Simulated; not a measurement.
## A decomposition energy, worked out: TiSi4Mo

Method: DFT PBE, scalar-relativistic, plane waves, PAW. All cells share a 420 eV cutoff and Γ-centred k meshes spaced at most about 0.3 Å⁻¹ (about 0.25 or finer for metals, 2π included). No spin polarisation.

Formation energies are uncorrected and refer to the elements' standard structures at the same level.

These are static total energies at zero pressure.

A trial structure of TiSi4Mo (reached from: Ti/Mo ordered on a cell of Si2Mo; relaxed: space group P4/mmm (No. 123), a = 3.204 Å, c = 8.121 Å) has a formation energy of -0.445 eV/atom. At its composition the lowest mixture among the elements and 14 reference phases computed alike (others may be missing) consists of these:

| phase | source | ΔE_f (eV/atom) |
| --- | --- | --- |
| Si2Mo (I4/mmm) | COD | -0.494 |
| TiSi2 (Cmcm) | Materials Project | -0.566 |

**Question.** Write the balanced decomposition and find its energy per atom, per formula unit and per mole of formula units.

**Answer.** Balancing Ti, Si and Mo gives TiSi4Mo → Si2Mo + TiSi2. The left side holds 6 atoms, and the products take 3/6 (Si2Mo) and 3/6 (TiSi2) of them. The mixture therefore lies at 3/6 × (-0.494) + 3/6 × (-0.566) = -0.530 eV/atom. The reaction energy is -0.530 − (-0.445) = -0.085 eV/atom. Times 6 atoms that is -0.510 eV per TiSi4Mo, and times 96.485 it is -49 kJ per mole of TiSi4Mo. Decomposition is downhill, so the trial structure is unstable against this mixture.
